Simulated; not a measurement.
## Si on Cu(110): change of the work function

How does Si on the hollow site change the work function of Cu(110) as the layer fills?

Program: an electronic-structure code. Level of theory: plane-wave DFT, PBE, built-in PAW. Results are calculated unless marked as measured.

Report form: the programs' logs are mostly left out.

## 1. The structure

The cell holds 4 atoms: 4 Cu. Its edges and angles: a = 3.610 Å, b = 2.553 Å, c = 21.829 Å, α = 90.0°, β = 90.0°, γ = 90.0°. Vacuum lies along c.

## 2. The clean slab

The bare slab comes first, as the zero from which every change is counted. The two lowest layers are held at bulk places and the upper ones relax. The dipole correction removes the false field that a one-sided slab makes across the periodic vacuum, so each face gets a flat vacuum level of its own.

Input file input.yaml:

```yaml
crystal:
  lattice:
    - [3.61, 0.0, 0.0]
    - [0.0, 2.5526554801, 0.0]
    - [0.0, 0.0, 21.8289832201]
  atoms:
    - { symbol: Cu, position: [0.5, 0.5, 0.412295887] }
    - { symbol: Cu, position: [0.0, 0.0, 0.4707652957] }
    - { symbol: Cu, position: [0.5, 0.5, 0.5292347043] }
    - { symbol: Cu, position: [0.0, 0.0, 0.587704113] }
kpoints:
  mp_grid: { grid: [12, 12, 1] }
hamiltonian:
  xc: pbe
scf:
  occupations: { method: fermi_dirac, width: 0.1 }
  convergence: { dr2_threshold: 1.0e-08 }
efield:
  axis: 3
  dipole_correction: true
  ramp_position: 0.97
  ramp_width: 0.06
relax:
  f_tol: 0.02
  max_steps: 60
  constraints: [{ sites: [0, 1] }]
output:
  write_potential: true
  write_density: true
  volumetric_format: npy
```

Run with:

```bash
$ dft run input.yaml --threads 4 --pin off --max-ram 16384MiB --backend cpu --events-out ev --progress --plain --runs-dir out
```

Elapsed: 37 s, on 4 threads of Arm Neoverse V1, shared host; peak memory 0.68 GiB; 2.4 min of CPU time.

The steps of the relaxation:

| step | energy less that of the first step (eV) | largest force component (eV/Å) |
| --- | --- | --- |
| 1 | 0.0000 | 0.4337 |
| 2 | -0.0113 | 0.3031 |
| 3 | -0.0216 | 0.0062 |

The run keeps the 4 symmetry operations that it works with, so distortions that break them were not tested.

The atoms that moved most (Å):

| atom | dx | dy | dz | length |
| --- | --- | --- | --- | --- |
| Cu3 | 0.000 | 0.000 | 0.076 | 0.076 |
| Cu4 | 0.000 | 0.000 | -0.034 | 0.034 |

The relaxed structure:

```cif
data_structure
_symmetry_space_group_name_H-M 'P 1'
_symmetry_Int_Tables_number 1
_cell_length_a 3.6100
_cell_length_b 2.5527
_cell_length_c 21.8290
_cell_angle_alpha 90.000
_cell_angle_beta 90.000
_cell_angle_gamma 90.000
_cell_volume 201.16
loop_
_atom_site_label
_atom_site_type_symbol
_atom_site_fract_x
_atom_site_fract_y
_atom_site_fract_z
_atom_site_occupancy
Cu1 Cu 0.50000 0.50000 0.41230 1
Cu2 Cu 0.00000 0.00000 0.47077 1
Cu3 Cu 0.50000 0.50000 0.53272 1
Cu4 Cu 0.00000 0.00000 0.58615 1
```

This step gave:

```yaml
energy_at_zero_smearing: -26498.8397 eV
work_function_upper_face: 4.434 eV
dipole_along_the_normal: -3.62e-4 e·Å
```

Running mean over 1.276 Å of the planar mean; the ramp of the sawtooth is left out. Table of electron's electrostatic potential energy less the Fermi level by z:

z (Å), electron's electrostatic potential energy less the Fermi level (eV) and a bar from the least value:
```
      3.0       4.43 ##############################
      3.5       4.43 ##############################
      4.0       4.43 ##############################
      4.5       4.43 ##############################
      5.0       4.43 ##############################
      5.5       4.42 ##############################
      6.0       4.40 ##############################
      6.5       4.35 ##############################
      7.0       4.17 #############################
      7.5       3.53 ############################
      8.0       0.97 #######################
      8.5      -3.83 ############
      9.0      -7.52 #####
      9.5      -8.51 ##
     10.0      -8.65 ##
     10.5      -8.34 ###
     11.0      -8.19 ###
     11.5      -8.78 ##
     12.0      -9.65 
     12.5      -9.29 #
     13.0      -6.67 ######
     13.5      -1.85 #################
     14.0       2.39 ##########################
     14.5       3.90 #############################
     15.0       4.28 ##############################
     15.5       4.39 ##############################
     16.0       4.42 ##############################
     16.5       4.43 ##############################
     17.0       4.43 ##############################
     17.5       4.43 ##############################
     18.0       4.43 ##############################
     18.5       4.43 ##############################
```

The relaxation took 3 steps and lowered the energy by 0.022 eV; the largest force on the free atoms ends at 0.0062 eV/Å.

The work function of the upper face is 4.43 eV.

## 3. Adsorbate added, k-mesh 4×4×1, coverage 0.111 ML

System of this step: Si/Cu(110). The cell holds 37 atoms: 36 Cu and 1 Si. Cell: a = 10.830 Å, b = 7.658 Å, c = 22.969 Å, α = 90.0°, β = 90.0°, γ = 90.0°. Vacuum lies along c.

The clean slab as it ended is repeated in the plane and the adsorbate is set on one face; the cell's size fixes the coverage, and the k-mesh shrinks with it to keep the sampling density about even. Adsorbate and upper layers relax, since the dipole depends on the height.

Input file input.yaml:

```yaml
crystal:
  lattice:
    - [10.83, 0.0, 0.0]
    - [0.0, 7.6579664403, 0.0]
    - [0.0, 0.0, 22.9686979093]
  atoms:
    - { symbol: Cu, position: [0.1666666667, 0.1666666667, 0.3918376233] }
    - { symbol: Cu, position: [0.0, 0.0, 0.4474057599] }
    - { symbol: Cu, position: [0.1666666667, 0.1666666667, 0.5062844973] }
    - { symbol: Cu, position: [0.0, 0.0, 0.557064266] }
    - { symbol: Cu, position: [0.1666666667, 0.5, 0.3918376233] }
    - { symbol: Cu, position: [0.0, 0.3333333333, 0.4474057599] }
    - { symbol: Cu, position: [0.1666666667, 0.5, 0.5062844973] }
    - { symbol: Cu, position: [0.0, 0.3333333333, 0.557064266] }
[... 25 atom lines left out ...]
    - { symbol: Cu, position: [0.6666666667, 0.6666666667, 0.4474057599] }
    - { symbol: Cu, position: [0.8333333333, 0.8333333333, 0.5062844973] }
    - { symbol: Cu, position: [0.6666666667, 0.6666666667, 0.557064266] }
    - { symbol: Si, position: [0.1666666667, 0.1666666667, 0.6081623767] }
kpoints:
  mp_grid: { grid: [4, 4, 1] }
hamiltonian:
  xc: pbe
scf:
  occupations: { method: fermi_dirac, width: 0.1 }
  convergence: { dr2_threshold: 1.0e-08 }
efield:
  axis: 3
  dipole_correction: true
  ramp_position: 0.97
  ramp_width: 0.06
relax:
  f_tol: 0.02
  max_steps: 60
  constraints:
    - { sites: [0, 1, 4, 5, 8, 9, 12, 13, 16, 17, 20, 21, 24, 25, 28, 29, 32, 33] }
output:
  write_potential: true
  write_density: true
  volumetric_format: npy
```

The job ended after 41 min (4 threads; peak memory 12 GiB; 2.5 h of CPU time).

Relaxation path:

| step | energy less that of the first step (eV) | largest force component (eV/Å) |
| --- | --- | --- |
| 1 | 0.0000 | 0.8420 |
| 2 | -0.1020 | 0.6975 |
| 3 | -0.1989 | 0.4051 |
| 4 | -0.2129 | 0.0676 |
| 5 | -0.2151 | 0.0038 |

The run keeps the 4 symmetry operations that it works with, so distortions that break them were not tested.

The atoms that moved most (Å):

| atom | dx | dy | dz | length |
| --- | --- | --- | --- | --- |
| Cu3 | 0.000 | 0.000 | -0.188 | 0.188 |
| Si37 | 0.000 | 0.000 | -0.178 | 0.178 |
| Cu16 | -0.024 | 0.004 | 0.064 | 0.068 |
| Cu20 | -0.024 | -0.004 | 0.064 | 0.068 |
| Cu4 | 0.024 | 0.004 | 0.064 | 0.068 |
| Cu8 | 0.024 | -0.004 | 0.064 | 0.068 |
| Cu12 | -0.017 | 0.000 | -0.006 | 0.018 |
| Cu24 | 0.017 | 0.000 | -0.006 | 0.018 |

Final coordinates:

```xyz
37
Lattice="10.8300 0.0000 0.0000 0.0000 7.6580 0.0000 0.0000 0.0000 22.9687" Properties=species:S:1:pos:R:3
Cu    1.8050    1.2763    9.0000
Cu    0.0000    0.0000   10.2763
Cu    1.8050    1.2763   11.4402
Cu    0.0241    0.0037   12.8586
Cu    1.8050    3.8290    9.0000
Cu    0.0000    2.5527   10.2763
Cu    1.8050    3.8390   11.6270
Cu    0.0241    2.5490   12.8586
Cu    1.8050    6.3816    9.0000
Cu    0.0000    5.1053   10.2763
Cu    1.8050    6.3716   11.6270
Cu   -0.0174    5.1053   12.7893
Cu    5.4150    1.2763    9.0000
Cu    3.6100    0.0000   10.2763
Cu    5.4062    1.2763   11.6250
Cu    3.5859    0.0037   12.8586
Cu    5.4150    3.8290    9.0000
Cu    3.6100    2.5527   10.2763
Cu    5.4040    3.8163   11.6307
Cu    3.5859    2.5490   12.8586
Cu    5.4150    6.3816    9.0000
Cu    3.6100    5.1053   10.2763
Cu    5.4040    6.3943   11.6307
Cu    3.6274    5.1053   12.7893
Cu    9.0250    1.2763    9.0000
Cu    7.2200    0.0000   10.2763
Cu    9.0338    1.2763   11.6250
Cu    7.2200    0.0004   12.7814
Cu    9.0250    3.8290    9.0000
Cu    7.2200    2.5527   10.2763
Cu    9.0360    3.8163   11.6307
Cu    7.2200    2.5522   12.7814
Cu    9.0250    6.3816    9.0000
Cu    7.2200    5.1053   10.2763
Cu    9.0360    6.3943   11.6307
Cu    7.2200    5.1053   12.7819
Si    1.8050    1.2763   13.7906
```

Numbers from this step:

| Property | Result |
| --- | --- |
| energy at zero smearing | -239125.7658 eV |
| work function, upper face | 4.574 eV |
| work function, lower face | 4.345 eV |
| dipole along the normal | -0.1052 e·Å |
| step between the vacuum levels | 0.2296 eV |

Running mean over 1.276 Å of the planar mean; the ramp of the sawtooth is left out. The electron's electrostatic potential energy less the Fermi level by z:

| z (Å) | electron's electrostatic potential energy less the Fermi level (eV) |
| --- | --- |
| 3.5 | 4.34 |
| 4.0 | 4.34 |
| 4.5 | 4.34 |
| 5.0 | 4.34 |
| 5.5 | 4.34 |
| 6.0 | 4.32 |
| 6.5 | 4.27 |
| 7.0 | 4.10 |
| 7.5 | 3.47 |
| 8.0 | 0.914 |
| 8.5 | -3.85 |
| 9.0 | -7.51 |
| 9.5 | -8.50 |
| 10.0 | -8.67 |
| 10.5 | -8.49 |
| 11.0 | -8.38 |
| 11.5 | -8.74 |
| 12.0 | -9.31 |
| 12.5 | -9.15 |
| 13.0 | -7.34 |
| 13.5 | -3.19 |
| 14.0 | 1.10 |
| 14.5 | 3.23 |
| 15.0 | 4.13 |
| 15.5 | 4.45 |
| 16.0 | 4.54 |
| 16.5 | 4.56 |
| 17.0 | 4.57 |
| 17.5 | 4.57 |
| 18.0 | 4.57 |
| 18.5 | 4.57 |
| 19.0 | 4.57 |
| 19.5 | 4.57 |

The relaxation took 5 steps and lowered the energy by 0.22 eV; the largest force on the free atoms ends at 0.0038 eV/Å.

The covered face has 4.57 eV, +0.14 eV against the clean one; the bare back face has moved by -0.08 eV, a measure of how thin the slab is.

## 4. The covered slab, k-mesh 6×6×1, coverage 0.25 ML

System of this step: Si/Cu(110). The cell holds 17 atoms: 16 Cu and 1 Si. Its edges and angles: a = 7.220 Å, b = 5.105 Å, c = 22.969 Å, α = 90.0°, β = 90.0°, γ = 90.0°. Vacuum lies along c.

Another coverage, to see how the dipoles act on each other as their distance changes.

Input file input.yaml:

```yaml
crystal:
  lattice:
    - [7.22, 0.0, 0.0]
    - [0.0, 5.1053109602, 0.0]
    - [0.0, 0.0, 22.9686979093]
  atoms:
    - { symbol: Cu, position: [0.25, 0.25, 0.3918376233] }
    - { symbol: Cu, position: [0.0, 0.0, 0.4474057599] }
    - { symbol: Cu, position: [0.25, 0.25, 0.5062844973] }
    - { symbol: Cu, position: [0.0, 0.0, 0.557064266] }
    - { symbol: Cu, position: [0.25, 0.75, 0.3918376233] }
    - { symbol: Cu, position: [0.0, 0.5, 0.4474057599] }
    - { symbol: Cu, position: [0.25, 0.75, 0.5062844973] }
    - { symbol: Cu, position: [0.0, 0.5, 0.557064266] }
    - { symbol: Cu, position: [0.75, 0.25, 0.3918376233] }
    - { symbol: Cu, position: [0.5, 0.0, 0.4474057599] }
    - { symbol: Cu, position: [0.75, 0.25, 0.5062844973] }
    - { symbol: Cu, position: [0.5, 0.0, 0.557064266] }
    - { symbol: Cu, position: [0.75, 0.75, 0.3918376233] }
    - { symbol: Cu, position: [0.5, 0.5, 0.4474057599] }
    - { symbol: Cu, position: [0.75, 0.75, 0.5062844973] }
    - { symbol: Cu, position: [0.5, 0.5, 0.557064266] }
    - { symbol: Si, position: [0.25, 0.25, 0.6081623767] }
kpoints:
  mp_grid: { grid: [6, 6, 1] }
hamiltonian:
  xc: pbe
scf:
  occupations: { method: fermi_dirac, width: 0.1 }
  convergence: { dr2_threshold: 1.0e-08 }
efield:
  axis: 3
  dipole_correction: true
  ramp_position: 0.97
  ramp_width: 0.06
relax:
  f_tol: 0.02
  max_steps: 60
  constraints: [{ sites: [0, 1, 4, 5, 8, 9, 12, 13] }]
output:
  dos: { projected: true, e_range: [-8, 4] }
  write_potential: true
  write_density: true
  volumetric_format: npy
  elf: true
```

Wall time 9 min (4 threads); peak memory 4.4 GiB.

Relaxation path:

| step | energy less that of the first step (eV) | largest force component (eV/Å) |
| --- | --- | --- |
| 1 | 0.0000 | 0.8285 |
| 2 | -0.1093 | 0.7012 |
| 3 | -0.2179 | 0.3693 |
| 4 | -0.2285 | 0.0333 |
| 5 | -0.2288 | 0.0010 |

The run keeps the 4 symmetry operations that it works with, so distortions that break them were not tested.

The atoms that moved most (Å):

| atom | dx | dy | dz | length |
| --- | --- | --- | --- | --- |
| Si17 | 0.000 | 0.000 | -0.225 | 0.225 |
| Cu3 | 0.000 | 0.000 | -0.207 | 0.207 |
| Cu16 | 0.001 | -0.009 | 0.051 | 0.052 |
| Cu8 | -0.001 | -0.009 | 0.051 | 0.052 |
| Cu12 | 0.001 | 0.009 | 0.051 | 0.052 |
| Cu4 | -0.001 | 0.009 | 0.051 | 0.052 |
| Cu11 | 0.000 | 0.000 | -0.022 | 0.022 |
| Cu7 | 0.000 | 0.000 | 0.014 | 0.014 |

The relaxed structure:

```xyz
17
Lattice="7.2200 0.0000 0.0000 0.0000 5.1053 0.0000 0.0000 0.0000 22.9687" Properties=species:S:1:pos:R:3
Cu    1.8050    1.2763    9.0000
Cu    0.0000    0.0000   10.2763
Cu    1.8050    1.2763   11.4217
Cu   -0.0010    0.0087   12.8459
Cu    1.8050    3.8290    9.0000
Cu    0.0000    2.5527   10.2763
Cu    1.8050    3.8290   11.6423
Cu   -0.0010    2.5439   12.8459
Cu    5.4150    1.2763    9.0000
Cu    3.6100    0.0000   10.2763
Cu    5.4150    1.2763   11.6067
Cu    3.6110    0.0087   12.8459
Cu    5.4150    3.8290    9.0000
Cu    3.6100    2.5527   10.2763
Cu    5.4150    3.8290   11.6345
Cu    3.6110    2.5439   12.8459
Si    1.8050    1.2763   13.7436
```

This step gave:

```yaml
energy_at_zero_smearing: -106631.5729 eV
work_function_upper_face: 4.706 eV
work_function_lower_face: 4.212 eV
dipole_along_the_normal: -0.1006 e·Å
step_between_the_vacuum_levels: 0.4937 eV
```

The density of states has structure finer than the step of the table below, so its rows give means over 0.25 eV, whole bins alone (the curve runs from -8 to 1.98 eV). Peaks (eV: height): -3.490: 54.2, -2.950: 74.7, -2.740: 80.6, -2.620: 75.9, -2.350: 76.3, -1.920: 84.9, -1.710: 99.1.

Density of states against energy, zero at the Fermi level; means over each step:

| energy (eV) | density of states (states/eV a cell) |
| --- | --- |
| -7.75 | 0 |
| -7.50 | 3.35 |
| -7.25 | 1.99 |
| -7.00 | 2.01 |
| -6.75 | 2.23 |
| -6.50 | 2.48 |
| -6.25 | 2.24 |
| -6.00 | 1.85 |
| -5.75 | 2.90 |
| -5.50 | 4.87 |
| -5.25 | 5.65 |
| -5.00 | 9.03 |
| -4.75 | 10.0 |
| -4.50 | 19.2 |
| -4.25 | 19.3 |
| -4.00 | 26.0 |
| -3.75 | 36.0 |
| -3.50 | 35.6 |
| -3.25 | 42.9 |
| -3.00 | 63.2 |
| -2.75 | 60.4 |
| -2.50 | 49.7 |
| -2.25 | 70.3 |
| -2.00 | 65.0 |
| -1.75 | 85.2 |
| -1.50 | 50.6 |
| -1.25 | 9.30 |
| -1.00 | 7.16 |
| -0.75 | 6.83 |
| -0.50 | 4.81 |
| -0.25 | 6.39 |
| 0.00 | 6.76 |
| 0.25 | 6.95 |
| 0.50 | 6.04 |
| 0.75 | 6.09 |
| 1.00 | 5.52 |
| 1.25 | 5.07 |
| 1.50 | 7.99 |
| 1.75 | 3.44 |

Projected DOS per atom over height of the atomic layer and energy from the Fermi level. Layers: Cu4 Cu4 Cu4 Cu4 Si from below.

Ten even steps from '_' (0.01 states/eV) to '@' (6.42 states/eV), each cell a mean:
```
__________
________..
________..
________..
________..
________..
________..
++--::....
@@++****__
**==++**__
++++++##__
--++====__
..==----__
__::--..__
__..::____
____..____
__________
__________
__________
__________
__________
__________
```
Columns: height of the atomic layer (Å) from 9 to 13.7 (not evenly spaced); rows upwards: energy from the Fermi level (eV) from -7.96 to 1.95.

ELF in the ca plane at fractional y = 0.250, with atoms of Cu and Si within 0.2 Å of it. It is the smooth field of the valence electrons, not physical close to the nuclei.

Values, 10 rows by 16 columns, each cell a mean:
```
0.00 0.02 0.09 0.17 0.25 0.24 0.20 0.25 0.25 0.18 0.05 0.01 0.00 0.00 0.00 0.00
0.00 0.03 0.11 0.23 0.23 0.21 0.27 0.22 0.19 0.06 0.01 0.00 0.00 0.00 0.00 0.00
0.00 0.04 0.11 0.45 0.34 0.19 0.59 0.20 0.15 0.03 0.00 0.00 0.00 0.00 0.00 0.00
0.00 0.03 0.10 0.17 0.21 0.23 0.20 0.23 0.21 0.09 0.02 0.00 0.00 0.00 0.00 0.00
0.00 0.02 0.08 0.19 0.26 0.23 0.21 0.24 0.28 0.24 0.07 0.01 0.00 0.00 0.00 0.00
0.00 0.02 0.08 0.18 0.26 0.25 0.20 0.28 0.54 0.61 0.27 0.03 0.00 0.00 0.00 0.00
0.00 0.02 0.10 0.22 0.23 0.22 0.26 0.39 0.61 0.84 0.53 0.08 0.00 0.00 0.00 0.00
0.00 0.03 0.10 0.45 0.35 0.22 0.57 0.40 0.41 0.82 0.62 0.10 0.00 0.00 0.00 0.00
0.00 0.02 0.09 0.17 0.22 0.23 0.20 0.38 0.68 0.82 0.47 0.06 0.00 0.00 0.00 0.00
0.00 0.01 0.08 0.20 0.26 0.24 0.21 0.25 0.43 0.50 0.20 0.02 0.00 0.00 0.00 0.00
```
Columns run along c (16.0 Å, from fractional 0.23 to 0.93 of the cell), rows up along a (7.2 Å). Atoms in or near the plane, at fractional coordinates: Cu at (0.39, 0.25), Cu at (0.50, 0.25), Cu at (0.39, 0.75), Cu at (0.51, 0.75), Si at (0.60, 0.25).

Valence density in the ca plane at fractional y = 0.250, with atoms of Cu and Si within 0.2 Å of it. It is the smooth field of the valence electrons, not physical close to the nuclei.

Values in e/Å³, 10 rows by 16 columns, each cell a mean:
```
 0  0  0  0  0  0  0  0  0  0  0  0  0  0  0  0
 0  0  0  3  2  0  5  0  0  0  0  0  0  0  0  0
 0  0  0 17  9  1 25  1  0  0  0  0  0  0  0  0
 0  0  0  1  1  0  1  0  0  0  0  0  0  0  0  0
 0  0  0  0  0  0  0  0  0  0  0  0  0  0  0  0
 0  0  0  0  0  0  0  0  0  0  0  0  0  0  0  0
 0  0  0  3  2  1  4  0  0  0  0  0  0  0  0  0
 0  0  0 17  9  2 24  1  0  0  0  0  0  0  0  0
 0  0  0  1  1  0  2  0  0  0  0  0  0  0  0  0
 0  0  0  0  0  0  0  0  0  0  0  0  0  0  0  0
```
Columns run along c (16.0 Å, from fractional 0.23 to 0.93 of the cell), rows up along a (7.2 Å). Atoms in or near the plane, at fractional coordinates: Cu at (0.39, 0.25), Cu at (0.50, 0.25), Cu at (0.39, 0.75), Cu at (0.51, 0.75), Si at (0.60, 0.25).

Electrostatic potential energy in the ca plane at fractional y = 0.250, with atoms of Cu and Si within 0.2 Å of it. With pseudopotentials it is smooth inside the atoms' cores, unlike the true potential.

Ten even steps from '0' (-50 eV) to '9' (5 eV), each cell a mean:
```
99999999999999999999999999999999999999999999
99999999999999999999999999999999999999999999
99999999865589987557999999999999999999999999
99999999720048973003899999999999999999999999
99999999500038971002799999999999999999999999
99999999720048973003899999999999999999999999
99999999875589987557999999999999999999999999
99999999998999999889999999999999999999999999
99999999999999999999999999999999999999999999
99999999999999999999989999999999999999999999
99999999999999999999999999999999999999999999
99999999987889988789988778999999999999999999
99999999842368873237874226899999999999999999
99999999610038840005861002799999999999999999
99999999610038840005861002799999999999999999
99999999842268873137874226899999999999999999
99999999987889988789988778999999999999999999
99999999999999999999999999999999999999999999
99999999999999999999989999999999999999999999
```
Columns run along c (16.0 Å, from fractional 0.23 to 0.93 of the cell; values clipped at the 3rd and 97th percentile), rows up along a (7.2 Å). Atoms in or near the plane, at fractional coordinates: Cu at (0.39, 0.25), Cu at (0.50, 0.25), Cu at (0.39, 0.75), Cu at (0.51, 0.75), Si at (0.60, 0.25).

The relaxation took 5 steps and lowered the energy by 0.23 eV; the largest force on the free atoms ends at 9.6e-4 eV/Å.

By hand: a sheet of dipoles makes a step −p/(ε₀A) in the electron's potential. With e/ε₀ = 180.95 V·Å, p = -0.1006 e·Å and A = 36.86 Å², that is −180.95 × (-0.1006) / 36.86 = +0.494 eV, and the two vacuum levels of the run differ by +0.494 eV.

The covered face has 4.71 eV, +0.27 eV against the clean one; the bare back face has moved by -0.21 eV, a measure of how thin the slab is.

(Part 1 of 2 ends here.)

[Logs are printed without paths, hosts, clocks, repeated set-up lines and the standing remarks that a program may print on its own settings, such as how far it seeks lower states.]

[Hosts, paths, dates, database ids (printed as entryN), source tags and the programs' standing remarks are cut or masked in the printed files.]

[Maps of the electrostatic potential energy from the program leave out the sawtooth potential of an applied field or a dipole correction, so their vacuum need not be flat; planar profiles and work functions include it.]
